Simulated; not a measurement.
Runs of the program on BPt. Symmetry: I4/mmm, No. 139, tetragonal system. The conventional cell has a = 3.223 Å, b = 3.223 Å, c = 4.503 Å, α = 90.00°, β = 90.00°, γ = 90.00°. B (site symmetry 4/mmm) is surrounded by 6 Pt at 2.25 to 2.28 Å. Around Pt (site symmetry 4/mmm) lie 6 B at 2.25 to 2.28 Å. The cell was built by a generator and needn't be a form met in nature.

```csv
task,level,cell,cutoff (eV),points for each segment of the path,gap on the mesh (eV),pressure (GPa),relaxed volume (Å³/atom)
band structure,HSEsol,as given,420,4,none,-12.5,-
relaxation of cell and atoms,HSE03,relaxed,420,-,none,0.0,11.32
band structure,HSE03,as given,420,4,none,(b),-
relaxation of cell and atoms,HSEsol,relaxed,420,-,none,0.0,11.11
single point,r2SCANh,as given,500,-,none,-7.2,-
single point,HF,as given,420,-,none,(a),-
single point,r2SCAN0,as given,500,-,none,-10.1,-
```

Alike in all rows: potentials or basis built-in PAW; no spin polarisation; k mesh 6 × 6 × 6; smearing fermi-dirac 0.05 eV; the mesh is coarse, so values aren't converged.

Q: Estimate the missing entries.

A: (a) 2.4; (b) -7.6.

Caveats: all runs use coarse meshes; the PAW data sets come from PBE, with cores solved anew for the run's functional, which leaves a small shift of forces and pressure; the thresholds are loose for stress (some runs); spin-orbit coupling is left out, which moves the levels of the heavy elements (some runs); the plane-wave basis is chosen anew once the cell has moved, so the energies of steps on either side of that aren't comparable (some runs).

A k mesh can miss the band edges, and the runs leave out spin-orbit coupling on Pt.

A gap of «none» marks a metal or a gap under the smearing width.

Wall time of the runs with 2 atoms in the input: HSE03 band structure, 53 s; r2SCANh single point, 60 s; HF single point, 89 s; HSEsol band structure, 93 s; r2SCAN0 single point, 99 s; HSE03 cell relaxation, 3.3 min; HSEsol cell relaxation, 3.6 min. They ran on one NVIDIA H100 GPU, with 2 threads of AMD EPYC 7R13 (Zen 3). Each time covers all that its run computed. The hosts were shared with other jobs. The program was a development build.
